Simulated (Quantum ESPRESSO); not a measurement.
# Pt2SeS (P6/mmm) in Quantum ESPRESSO: a series of runs

One crystal, Pt2SeS, is run at these levels: AM05, vdW-DF-cx; tasks: phonons.

Everything below comes from runs of Quantum ESPRESSO 7.5. Logs are shortened: lines on timing, memory, paths and dates and some standing lists are left out, and cuts for length are marked.

**1. The crystal as given**

The structure is hexagonal, space group P6/mmm (No. 191). The conventional cell has a = 4.416 Å, b = 4.416 Å, c = 4.637 Å, α = 90.00°, β = 90.00°, γ = 120.00°. Around Pt (site symmetry -6m2) lie 3 Se at 2.55 Å and 3 Pt at 2.55 Å. Around Se (site symmetry 6/mmm) lie 2 S at 2.32 Å and 6 Pt at 2.55 Å. Around S (site symmetry 6/mmm) lie 2 Se at 2.32 Å.

The cell was built by a generator and needn't be a form met in nature.

**2. Phonons, AM05**

Contents of pw.in:

```
&CONTROL
  calculation = 'scf'
  prefix = 'pwscf'
  outdir = './tmp'
  pseudo_dir = './pseudo'
  tprnfor = .true.
  tstress = .true.
  disk_io = 'low'
/
&SYSTEM
  ibrav = 0
  celldm(1) = 8
  nat = 4
  ntyp = 3
  ecutwfc = 86
  nbnd = 39
  input_dft = 'XC-000I-000I-120L-135L-000I-000I'
  occupations = 'smearing'
  smearing = 'fd'
  degauss = 0.00367493
/
&ELECTRONS
  conv_thr = 8d-10
  electron_maxstep = 120
  mixing_beta = 0.5
/
ATOMIC_SPECIES
Pt   195.0840 Pt.upf
Se    78.9710 Se.upf
S     32.0600 S.upf
CELL_PARAMETERS alat
  1.0431143407670   0.0000000000000   0.0000000000000
 -0.5215571703835   0.9033635191589   0.0000000000000
  0.0000000000000   0.0000000000000   1.0952701936294
ATOMIC_POSITIONS crystal
Pt     0.3333333300    0.6666666700    0.0000000000
Pt     0.6666666700    0.3333333300    0.0000000000
Se     0.0000000000    0.0000000000    0.0000000000
S      0.0000000000    0.0000000000    0.5000000000
K_POINTS automatic
2 2 2 0 0 1
```

Contents of relax.in:

```
&CONTROL
  calculation = 'vc-relax'
  prefix = 'pwscf'
  outdir = './tmp'
  pseudo_dir = './pseudo'
  tprnfor = .true.
  tstress = .true.
  disk_io = 'low'
  nstep = 40
  forc_conv_thr = 0.0001
  etot_conv_thr = 1d-06
/
&SYSTEM
  ibrav = 0
  celldm(1) = 8
  nat = 4
  ntyp = 3
  ecutwfc = 86
  nbnd = 39
  input_dft = 'XC-000I-000I-120L-135L-000I-000I'
  occupations = 'smearing'
  smearing = 'fd'
  degauss = 0.00367493
/
&ELECTRONS
  conv_thr = 8d-10
  electron_maxstep = 120
  mixing_beta = 0.5
/
&IONS
  ion_dynamics = 'bfgs'
/
&CELL
  cell_dynamics = 'bfgs'
  press = 0
  press_conv_thr = 0.2
/
ATOMIC_SPECIES
Pt   195.0840 Pt.upf
Se    78.9710 Se.upf
S     32.0600 S.upf
CELL_PARAMETERS alat
  1.0431143407670   0.0000000000000   0.0000000000000
 -0.5215571703835   0.9033635191589   0.0000000000000
  0.0000000000000   0.0000000000000   1.0952701936294
ATOMIC_POSITIONS crystal
Pt     0.3333333300    0.6666666700    0.0000000000
Pt     0.6666666700    0.3333333300    0.0000000000
Se     0.0000000000    0.0000000000    0.0000000000
S      0.0000000000    0.0000000000    0.5000000000
K_POINTS automatic
2 2 2 0 0 1
```

Contents of scf2.in:

```
&CONTROL
  calculation = 'scf'
  prefix = 'pwscf'
  outdir = './tmp'
  pseudo_dir = './pseudo'
  tprnfor = .true.
  tstress = .true.
  disk_io = 'low'
/
&SYSTEM
  ibrav = 0
  celldm(1) = 8
  nat = 4
  ntyp = 3
  ecutwfc = 86
  nbnd = 39
  input_dft = 'XC-000I-000I-120L-135L-000I-000I'
  occupations = 'smearing'
  smearing = 'fd'
  degauss = 0.00367493
/
&ELECTRONS
  conv_thr = 1d-13
  electron_maxstep = 120
  mixing_beta = 0.5
  startingpot = 'file'
  startingwfc = 'file'
/
ATOMIC_SPECIES
Pt   195.0840 Pt.upf
Se    78.9710 Se.upf
S     32.0600 S.upf
CELL_PARAMETERS alat
  1.0678149714418  -0.0000000000000   0.0000000000000
 -0.5339074857209   0.9247548918099   0.0000000000000
  0.0000000000000   0.0000000000000   1.1201284508048
ATOMIC_POSITIONS crystal
Pt     0.3333333333    0.6666666667    0.0000000000
Pt     0.6666666667    0.3333333333    0.0000000000
Se     0.0000000000    0.0000000000    0.0000000000
S      0.0000000000    0.0000000000    0.5000000000
K_POINTS automatic
2 2 2 0 0 1
```

Contents of ph.in:

```
phonons of Pt2SeS
&INPUTPH
  prefix = 'pwscf'
  outdir = './tmp'
  tr2_ph = 1d-18
  fildyn = 'dyn'
  niter_ph = 90
  alpha_mix(1) = 0.4
/
0.0000000000 0.0000000000 0.0000000000
```

Contents of dynmat.in:

```
&INPUT
  fildyn = 'dyn'
  asr = 'crystal'
  filout = 'dynmat.disp'
  fileig = 'dynmat.eig'
/
```

Potentials or basis: PseudoDojo 0.4.1 SR PBE standard.

Command:

```console
> OMP_NUM_THREADS=1 mpirun -n 4 pw.x -in pw.in > pw.out
> OMP_NUM_THREADS=1 mpirun -n 4 pw.x -in relax.in > relax.out
> OMP_NUM_THREADS=1 mpirun -n 4 pw.x -in scf2.in > scf2.out
> OMP_NUM_THREADS=1 mpirun -n 4 ph.x -in ph.in > ph.out
> OMP_NUM_THREADS=1 mpirun -n 1 dynmat.x -in dynmat.in > dynmat.out
```

pw.out:

```text
This program is part of the open-source Quantum ESPRESSO suite
     for quantum simulation of materials; please cite
         "P. Giannozzi et al., J. Phys.:Condens. Matter 21 395502 (2009);
         "P. Giannozzi et al., J. Phys.:Condens. Matter 29 465901 (2017);
         "P. Giannozzi et al., J. Chem. Phys. 152 154105 (2020);
     in publications or presentations arising from this work. More details at

     IMPORTANT: XC functional enforced from input :
     Exchange-correlation= XC-000I-000I-120L-135L-000I-000I
                           (   0   0 120 135   0   0   0)
     Any further DFT definition will be discarded
     Please, verify this is what you really want

     Message from routine setup:
     using ibrav=0 with symmetry is DISCOURAGED, use correct ibrav instead

     Subspace diagonalization in iterative solution of the eigenvalue problem:
     a serial algorithm will be used

     --------------------
     sticks:   dense  smooth     PW     G-vecs:    dense   smooth      PW
     Min         412     412    112                14233    14233    2058
     Max         413     413    113                14235    14235    2061
     Sum        1651    1651    451                56937    56937    8241

     Using Slab Decomposition

     bravais-lattice index     =            0
     lattice parameter (alat)  =       8.0000  a.u.
     unit-cell volume          =     528.4278 (a.u.)^3
     number of atoms/cell      =            4
     number of atomic types    =            3
     number of electrons       =        58.00
     number of Kohn-Sham states=           39
     kinetic-energy cutoff     =      86.0000  Ry
     charge density cutoff     =     344.0000  Ry
     scf convergence threshold =      8.0E-10
     mixing beta               =       0.5000
     number of iterations used =            8  plain     mixing
     Exchange-correlation= XC-000I-000I-120L-135L-000I-000I
                           (   0   0 120 135   0   0   0)

     celldm(1)=   8.000000  celldm(2)=   0.000000  celldm(3)=   0.000000
     celldm(4)=   0.000000  celldm(5)=   0.000000  celldm(6)=   0.000000

     crystal axes: (cart. coord. in units of alat)
               a(1) = (   1.043114   0.000000   0.000000 )
               a(2) = (  -0.521557   0.903364   0.000000 )
               a(3) = (   0.000000   0.000000   1.095270 )

     reciprocal axes: (cart. coord. in units 2 pi/alat)
               b(1) = (  0.958668  0.553487 -0.000000 )
               b(2) = (  0.000000  1.106974  0.000000 )
               b(3) = (  0.000000 -0.000000  0.913017 )

     PseudoPot. # 1 for Pt read from file:
     Pt.upf
     Pseudo is Norm-conserving + core correction, Zval = 18.0
     Generated using ONCVPSP code by D. R. Hamann
     Using radial grid of 1374 points,  8 beta functions with:
                l(1) =   0
                l(2) =   0
                l(3) =   1
                l(4) =   1
                l(5) =   2
                l(6) =   2
                l(7) =   3
                l(8) =   3

     PseudoPot. # 2 for Se read from file:
     Se.upf
     Pseudo is Norm-conserving + core correction, Zval = 16.0
     Generated using ONCVPSP code by D. R. Hamann
     Using radial grid of 1214 points,  6 beta functions with:
                l(1) =   0
                l(2) =   0
                l(3) =   1
                l(4) =   1
                l(5) =   2
                l(6) =   2

     PseudoPot. # 3 for S  read from file:
     S.upf
     Pseudo is Norm-conserving + core correction, Zval =  6.0
     Generated using ONCVPSP code by D. R. Hamann
     Using radial grid of 1146 points,  6 beta functions with:
                l(1) =   0
                l(2) =   0
                l(3) =   1
                l(4) =   1
                l(5) =   2
                l(6) =   2

     atomic species   valence    mass     pseudopotential
     Pt               18.00   195.08400     Pt( 1.00)
     Se               16.00    78.97100     Se( 1.00)
     S                 6.00    32.06000     S ( 1.00)

     24 Sym. Ops., with inversion, found

   Cartesian axes

     site n.     atom                  positions (alat units)
         1        Pt     tau(   1) = (  -0.0000000   0.6022423   0.0000000  )
         2        Pt     tau(   2) = (   0.5215572   0.3011212   0.0000000  )
         3        Se     tau(   3) = (   0.0000000   0.0000000   0.0000000  )
         4        S      tau(   4) = (   0.0000000   0.0000000   0.5476351  )

     number of k points=     2  Fermi-Dirac smearing, width (Ry)=  0.0037
                       cart. coord. in units 2pi/alat
        k(    1) = (   0.0000000   0.0000000   0.2282542), wk =   0.5000000
        k(    2) = (   0.0000000  -0.5534870   0.2282542), wk =   1.5000000

     Dense  grid:    56937 G-vectors     FFT dimensions: (  50,  50,  54)

     WARNING: libxc functional with ID  120 depends
      on external parameters: check the user_guide of
      QE if you need to modify them or to check their
      default values.

     WARNING: libxc functional with ID  135 depends
      on external parameters: check the user_guide of
      QE if you need to modify them or to check their
      default values.

     Initial potential from superposition of free atoms

     starting charge      57.9996, renormalised to      58.0000
     Starting wfcs are   33 randomized atomic wfcs +    6 random wfcs

     Self-consistent Calculation

     iteration #  1     ecut=    86.00 Ry     beta= 0.50
     Davidson diagonalization with overlap
     ethr =  1.00E-02,  avg # of iterations =  6.5

     Threshold (ethr) on eigenvalues was too large:
     Diagonalizing with lowered threshold

     Davidson diagonalization with overlap
     ethr =  7.02E-04,  avg # of iterations =  1.0

     total energy              =    -784.69981171 Ry
     estimated scf accuracy    <       0.41387225 Ry

     iteration #  2     ecut=    86.00 Ry     beta= 0.50
     Davidson diagonalization with overlap
     ethr =  7.14E-04,  avg # of iterations =  2.5

     total energy              =    -784.79655748 Ry
     estimated scf accuracy    <       1.24062716 Ry

     iteration #  3     ecut=    86.00 Ry     beta= 0.50
     Davidson diagonalization with overlap
     ethr =  7.14E-04,  avg # of iterations =  2.0

     total energy              =    -784.90731213 Ry
     estimated scf accuracy    <       0.01489356 Ry

     iteration #  4     ecut=    86.00 Ry     beta= 0.50
     Davidson diagonalization with overlap
     ethr =  2.57E-05,  avg # of iterations =  5.0

     total energy              =    -784.90943035 Ry
     estimated scf accuracy    <       0.00443543 Ry

     iteration #  5     ecut=    86.00 Ry     beta= 0.50
     Davidson diagonalization with overlap
     ethr =  7.65E-06,  avg # of iterations =  2.0

     total energy              =    -784.91026225 Ry
     estimated scf accuracy    <       0.00455106 Ry

     iteration #  6     ecut=    86.00 Ry     beta= 0.50
     Davidson diagonalization with overlap
     ethr =  7.65E-06,  avg # of iterations =  1.0

     total energy              =    -784.91072365 Ry
     estimated scf accuracy    <       0.00001645 Ry

     iteration #  7     ecut=    86.00 Ry     beta= 0.50
     Davidson diagonalization with overlap
     ethr =  2.84E-08,  avg # of iterations =  8.0

     total energy              =    -784.91072173 Ry
     estimated scf accuracy    <       0.00002527 Ry

     iteration #  8     ecut=    86.00 Ry     beta= 0.50
     Davidson diagonalization with overlap
     ethr =  2.84E-08,  avg # of iterations =  1.5

     total energy              =    -784.91072490 Ry
     estimated scf accuracy    <       0.00000010 Ry

     iteration #  9     ecut=    86.00 Ry     beta= 0.50
     Davidson diagonalization with overlap
     ethr =  1.75E-10,  avg # of iterations =  3.0

     total energy              =    -784.91072494 Ry
     estimated scf accuracy    <       0.00000002 Ry

     iteration # 10     ecut=    86.00 Ry     beta= 0.50
     Davidson diagonalization with overlap
     ethr =  3.50E-11,  avg # of iterations =  2.0

     total energy              =    -784.91072495 Ry
     estimated scf accuracy    <          2.6E-09 Ry

     iteration # 11     ecut=    86.00 Ry     beta= 0.50
     Davidson diagonalization with overlap
     ethr =  4.55E-12,  avg # of iterations =  2.0

     End of self-consistent calculation

          k = 0.0000 0.0000 0.2283 (  7130 PWs)   bands (ev):

   -84.9521 -84.8960 -39.5497 -39.5497 -39.1326 -39.1326 -38.9603 -38.8684
   -36.5271 -36.4779 -36.4779 -36.3624 -36.3624  -3.5591   0.5539   5.6987
     5.6987   7.1041   9.4035   9.4035   9.5340   9.5340   9.9954  10.6722
    10.6722  10.8318  11.9077  12.3927  12.3927  16.1303  16.1303  16.2961
    16.8353  17.5082  17.5082  20.2800  22.0068  22.0068  22.9962

          k = 0.0000-0.5535 0.2283 (  7112 PWs)   bands (ev):

   -84.9334 -84.9147 -39.5793 -39.4461 -39.2382 -39.1006 -38.9299 -38.8990
   -36.5249 -36.4779 -36.4776 -36.3674 -36.3640  -3.1090   0.7315   4.6545
     6.3180   7.0136   7.6640   8.7319   9.3170   9.7753  10.5371  10.8889
    11.4064  11.4993  11.8264  12.1088  12.2889  12.4608  14.3664  17.1181
    18.2164  19.0470  19.0652  21.9953  23.1613  23.7859  23.8115

     the Fermi energy is    12.4209 ev

!    total energy              =    -784.91072495 Ry
     estimated scf accuracy    <          1.6E-10 Ry
     smearing contrib. (-TS)   =      -0.00724922 Ry
     internal energy E=F+TS    =    -784.90347573 Ry

     The total energy is F=E-TS. E is the sum of the following terms:
     one-electron contribution =    -438.67608669 Ry
     hartree contribution      =     239.83842801 Ry
     xc contribution           =    -148.17663056 Ry
     ewald contribution        =    -437.88918649 Ry

     convergence has been achieved in  11 iterations

     Forces acting on atoms (cartesian axes, Ry/au):

     atom    1 type  1   force =     0.00000000    0.00000000    0.00000000
     atom    2 type  1   force =     0.00000000   -0.00000000    0.00000000
     atom    3 type  2   force =     0.00000000   -0.00000000   -0.00000000
     atom    4 type  3   force =     0.00000000    0.00000000    0.00000000

     Total force =     0.000000     Total SCF correction =     0.000000

     Computing stress (Cartesian axis) and pressure

          total   stress  (Ry/bohr**3)                   (kbar)     P=       94.84
   0.00077586   0.00000000   0.00000000          114.13        0.00        0.00
   0.00000000   0.00077586   0.00000000            0.00      114.13        0.00
   0.00000000   0.00000000   0.00038245            0.00        0.00       56.26

=------------------------------------------------------------------------------=
   JOB DONE.
=------------------------------------------------------------------------------=
```

It took 3.2 min on 4 MPI ranks of Arm Neoverse V2, shared host; peak memory 0.28 GiB.

What came out:

- Free energy: -10679.4117 eV
- Relaxed volume: 20.98 Å³/atom
- Relaxed cell: a = 4.521 Å, b = 4.521 Å, c = 4.742 Å, α = 90.00°, β = 90.00°, γ = 120.00°
- Space group after relaxing (to 0.05 Å): P6/mmm (No. 191)
- Pressure after relaxing: 0.1 GPa
- Highest phonon frequency at Γ, LO-TO splitting left out: 201 cm⁻¹
- Most unstable mode: 211i cm⁻¹

The path:
| step | energy change (eV) | largest force (eV/Å) | pressure (GPa) | volume (Å³) |
| --- | --- | --- | --- | --- |
| 1 | 0.0000 | 0.0000 | 9.48 | 78.30 |
| 2 | -0.1429 | 0.0000 | 2.18 | 82.15 |
| 3 | -0.1537 | 0.0000 | 0.43 | 83.40 |
| 4 | -0.1554 | 0.0000 | -0.05 | 83.84 |
| 5 | -0.1559 | 0.0000 | -0.10 | 83.96 |
| 6 | -0.1559 | 0.0000 | -0.03 | 83.94 |
| 7 | -0.1559 | 0.0000 | 0.00 | 83.92 |

Final structure:
```xyz
4
Lattice="4.5205 0.0000 0.0000 -2.2603 3.9149 0.0000 0.0000 0.0000 4.7420" Properties=species:S:1:pos:R:3 pbc="T T T"
Pt    0.0000    2.6099    0.0000
Pt    2.2603    1.3050    0.0000
Se    0.0000    0.0000    0.0000
S     0.0000    0.0000    2.3710
```

Phonon frequencies in cm⁻¹ (negative: imaginary):
| q point | frequencies |
| --- | --- |
| (0.000, 0.000, 0.000) | -211 -211 -99 -24 -10 -10 -8 169 169 192 201 201 |

Optical modes at Γ, degenerate ones joined, polar ones without the macroscopic field:
```csv
cm⁻¹,components,symmetry,active in
211i,2,E1u,IR
99i,1,B1g,silent
20i,1,A2u,IR
170,2,E1u,IR
191,1,A2u,IR
201,2,E2g,Raman
```

Caveat: the k mesh is coarse (spacing up to 0.82 Å⁻¹), so the values aren't converged; the mesh is thin for the phonons of a metal; the potentials were made for another functional, which shifts forces and pressure; some modes are imaginary.

(Part 1 of 2 ends here.)
